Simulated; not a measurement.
# 4 guesses for ZnCuO and where they end

Theory: DFT PBE, scalar-relativistic, plane waves, PAW. Settings: cutoff 420 eV, Γ-centred meshes spaced at most about 0.3 Å⁻¹, and about 0.25 Å⁻¹ or finer for metals (2π included), Gaussian smearing. No spin polarisation in the final relaxations.

Each guess was relaxed in cell and atoms at zero pressure, within the symmetry of its start. Temperature and zero-point effects are left out. Coordination counts O atoms around Cu and Zn (those within 1.25 times the shortest such distance or 1.15 times the sum of covalent radii; a plus sign parts nearer from farther groups; the shortest distance is added where it is long for a bond).

```
guess    made from  start group  V start (Å³/atom)  end group  V end (Å³/atom)           coordination at the end  gap on mesh (eV)  E over the lowest end (meV/atom)
    1   MgNiH type       P4/mmm               10.9     P4/mmm             13.1             Zn 2 from 2.4 Å, Cu 4                 0                               101
    2  LaCuGe type        P-6m2               12.8      P-6m2             12.1  Zn 6 from 2.7 Å, Cu 6 from 2.7 Å                 0                               690
    3   HoBrO type       P4/nmm               11.3     P4/nmm             13.1           Zn 4, Cu 4+4 from 3.1 Å                 0                                 0
    4   TbCoC type         Pmmm               11.3          ?                ?                                 ?                 ?                                 ?
```

Guess 4 as it starts:

```yaml
crystal:
  lattice:
    - [3.21269, 0.00000, 0.00000]
    - [0.00000, 3.23479, 0.00000]
    - [0.00000, 0.00000, 3.25956]
  atoms:
    - { symbol: Zn, position: [0.50000, 0.50000, 0.50000] }
    - { symbol: Cu, position: [0.50000, 0.50000, 0.00000] }
    - { symbol: O, position: [0.00000, 0.00000, 0.00000] }
```

**Question.** Predict the end of this guess and its energy over the lowest end.

**Answer.** It ends in space group P4/mmm (No. 123), with a = 2.769 Å, c = 5.772 Å, 14.8 Å³/atom and no gap. It lies 148 meV/atom over the lowest end, above guess 1 and below guess 2. Counting O atoms around Cu and Zn, this end has Zn 8 from 3.5 Å, Cu 4 and the lowest (guess 3) has Zn 4, Cu 4+4 from 3.1 Å.

```xyz
3
Lattice="2.7694 0.0000 0.0000 0.0000 2.7694 0.0000 0.0000 0.0000 5.7724" Properties=species:S:1:pos:R:3 pbc="T T T"
Zn    1.3847    1.3847    2.8862
Cu    1.3847    1.3847    0.0000
O     0.0000    0.0000    0.0000
```

Formation energies are uncorrected and refer to the elements' standard structures at the same level (O₂ as a molecule).

**Question.** Is the lowest end bound against the elements?

**Answer.** Yes: its formation energy is −0.31 eV/atom. It lies below the elements, which doesn't yet make it stable against other compounds or structures.

In P4/mmm at 13.1 Å³/atom, P4/mmm at 14.8 Å³/atom, P-6m2 an odd number of electrons in the primitive cell allows no gap without spin; a larger cell or a magnetic state could open one. No Hubbard U is applied to the 3d shell of Cu. Cells relaxed within their symmetry can be saddle points. A lower structure may well exist outside this small set. Some candidate types were left out of the draw beforehand, so a known form may be missing.

Time and hardware: 4 of the runs behind this (PBE cell relaxation; inputs of 3 to 6 atoms) took 96 s to 7.5 min of wall time each, on one thread of Intel Xeon at 2.7 GHz. Launch command: `dft run input.yaml --threads 1 --pin off --max-ram 2560MiB --backend cpu --events-out ev --progress --plain --runs-dir out`. The hosts were shared with other jobs. The program was a development build.
